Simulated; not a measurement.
Molecular dynamics on a 2×2×1 supercell (16 atoms) of AlAs (wurtzite), relaxed with r2SCAN. Forces come from PBE: Langevin thermostat and barostat (NPT), 200 K, steps of 3 fs. Classical nuclei, no spin polarisation; a few dozen steps show the first response, not equilibrium. The structure comes from a prototype and may be hypothetical.

```yaml
crystal:
  lattice:
    - [8.0139600333, 0.0, 0.0]
    - [-4.0069800166, 6.9402929737, 0.0]
    - [0.0, 0.0, 6.5841380035]
  atoms:
    - { symbol: Al, position: [0.1666666667, 0.3333333333, 0.0002552175] }
    - { symbol: Al, position: [0.3333333333, 0.1666666667, 0.5002552175] }
    - { symbol: As, position: [0.1666666667, 0.3333333333, 0.3747447825] }
    - { symbol: As, position: [0.3333333333, 0.1666666667, 0.8747447825] }
    - { symbol: Al, position: [0.1666666667, 0.8333333333, 0.0002552175] }
    - { symbol: Al, position: [0.3333333333, 0.6666666667, 0.5002552175] }
    - { symbol: As, position: [0.1666666667, 0.8333333333, 0.3747447825] }
    - { symbol: As, position: [0.3333333333, 0.6666666667, 0.8747447825] }
    - { symbol: Al, position: [0.6666666667, 0.3333333333, 0.0002552175] }
    - { symbol: Al, position: [0.8333333333, 0.1666666667, 0.5002552175] }
    - { symbol: As, position: [0.6666666667, 0.3333333333, 0.3747447825] }
    - { symbol: As, position: [0.8333333333, 0.1666666667, 0.8747447825] }
    - { symbol: Al, position: [0.6666666667, 0.8333333333, 0.0002552175] }
    - { symbol: Al, position: [0.8333333333, 0.6666666667, 0.5002552175] }
    - { symbol: As, position: [0.6666666667, 0.8333333333, 0.3747447825] }
    - { symbol: As, position: [0.8333333333, 0.6666666667, 0.8747447825] }
kpoints:
  mp_grid: { grid: [3, 3, 2] }
hamiltonian:
  xc: pbe
scf:
  occupations: { method: fermi_dirac, width: 0.02 }
md:
  ensemble: npt_langevin
  temperature: 200
  timestep: 3.0
  n_steps: 20
  initial_velocities: maxwell_boltzmann
  seed: 6937
```

Run as `dft run input.yaml --threads 4 --pin off --max-ram 3686MiB --backend cpu --events-out ev --progress --plain --runs-dir out`. It took 2.5 min on 4 threads of Arm Neoverse V2 (shared host), load about 0.6 per core; peak host memory 1.2 GiB.

| step | t (fs) | T (K) | free energy F from step 0 (meV/atom) | kinetic energy (meV/atom) | pressure (GPa) | volume (Å³/atom) | largest force (eV/Å) |
| --- | --- | --- | --- | --- | --- | --- | --- |
| 0 | 0 | 188 | 0.0 | 24.2 | 1.96 | 22.89 | 0.01 |
| 1 | 3 | 192 | 0.4 | 24.8 | 1.93 | 22.90 | 0.20 |
| 2 | 6 | 179 | 1.4 | 23.1 | 1.83 | 22.93 | 0.40 |
| 3 | 9 | 179 | 3.1 | 23.1 | 1.69 | 22.98 | 0.58 |
| 4 | 12 | 170 | 5.1 | 22.0 | 1.53 | 23.04 | 0.74 |
| 5 | 15 | 156 | 7.5 | 20.1 | 1.36 | 23.10 | 0.88 |
| 6 | 18 | 118 | 9.8 | 15.3 | 1.16 | 23.17 | 0.98 |
| 7 | 21 | 112 | 11.5 | 14.5 | 0.94 | 23.24 | 1.04 |
| 8 | 24 | 103 | 12.6 | 13.4 | 0.70 | 23.33 | 1.04 |
| 9 | 27 | 108 | 13.3 | 14.0 | 0.45 | 23.41 | 1.03 |
| 10 | 30 | 102 | 13.5 | 13.2 | 0.18 | 23.50 | 1.01 |
| 11 | 33 | 94 | 13.6 | 12.2 | -0.11 | 23.60 | 1.01 |
| 12 | 36 | 93 | 13.7 | 12.1 | -0.37 | 23.69 | 1.02 |
| 13 | 39 | 100 | 13.6 | 12.9 | -0.60 | 23.77 | 1.04 |
| 14 | 42 | 97 | 13.5 | 12.5 | -0.82 | 23.85 | 1.06 |
| 15 | 45 | 105 | 13.2 | 13.6 | -1.02 | 23.92 | 1.07 |
| 16 | 48 | 115 | 13.0 | 14.9 | -1.19 | 23.98 | 1.05 |
| 17 | 51 | 133 | 13.1 | 17.2 | -1.33 | 24.03 | 1.01 |
| 18 | 54 | 126 | 13.1 | 16.2 | -1.47 | 24.08 | 0.94 |
| 19 | 57 | 123 | 13.0 | 15.9 | -1.57 | 24.11 | 0.84 |
| 20 | 60 | 136 | 12.9 | 17.6 | -1.63 | 24.14 | 0.80 |

The temperature starts at 188 K, is lowest at step 12 (93 K, 36 fs) and ends at 136 K. The thermostat hasn't had time to restore it. The atoms start on their lattice sites with kinetic energy alone, so much of it first passes into potential energy.

Positions (Å) and forces (eV/Å) at step 20:
```
cell (Å): 8.157 0.000 0.000; -4.078 7.064 0.000; 0.000 0.000 6.702
Al   0.012   2.359  -0.010     0.112  -0.293   0.053
Al   2.131   1.198   3.373    -0.047  -0.285   0.004
As   0.096   2.336   2.511    -0.174  -0.194  -0.084
As   2.060   1.096   5.872    -0.125   0.320   0.072
Al  -2.091   5.809  -0.032    -0.410  -0.038   0.063
Al  -0.060   4.633   3.308     0.087   0.672   0.233
As  -2.106   5.890   2.473     0.421   0.019   0.224
As  -0.068   4.685   5.851     0.288  -0.010  -0.041
Al   4.075   2.335   0.029    -0.025  -0.087   0.006
Al   6.208   1.188   3.395    -0.219   0.146   0.321
As   4.146   2.393   2.554     0.087  -0.356  -0.208
As   6.125   1.137   5.972     0.000   0.078  -0.477
Al   1.961   5.852   0.121     0.161  -0.047  -0.197
Al   4.056   4.706   3.368     0.175   0.037   0.006
As   2.053   5.899   2.643    -0.586  -0.196  -0.515
As   3.961   4.651   5.829     0.254   0.237   0.539
```
